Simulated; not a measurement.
**NiPt$_{2}$ (P-3m1) at 2 levels of theory**

One geometry, relaxed with PBE; plane waves with PAW potentials, scalar-relativistic. Collinear spin, ending at 1.5 μB a primitive cell. Gaps are the least over mesh and band path; pressure is positive in compression.

```
Ni Pt
1.0
     2.74785    0.00000    0.00000
    -1.37392    2.37971    0.00000
     0.00000    0.00000    6.57643
Ni Pt
1 2
Direct
  0.00000 0.00000 0.00000
  0.66667 0.33333 0.31610
  0.33333 0.66667 0.68390
```

```
level  cutoff (eV)   k mesh  gap (eV)  pressure (GPa)  largest moment (μB)
  PBE          420  18×18×8         0             0.0                 0.91
```

Question: What comes out on the same cell with PBEsol?

Answer:
```
 level  cutoff (eV)   k mesh  gap (eV)  pressure (GPa)  largest moment (μB)
PBEsol          420  18×18×8         0            -9.9                 0.89
```

Spin-orbit coupling matters for the bands of heavy elements and is left out.

The structure comes from a generated guess; another structure or a mixture of phases may lie lower.

Cost: 3 of the runs behind this (inputs of 3 atoms) needed 1.7 to 4.6 min of wall time each, on one thread of Arm Neoverse V2. Of these: PBEsol single point, 2.3 min; PBE cell relaxation, 4.6 min. This isn't a like-for-like benchmark. The hosts were shared, so the times are rough. The program was a development build.
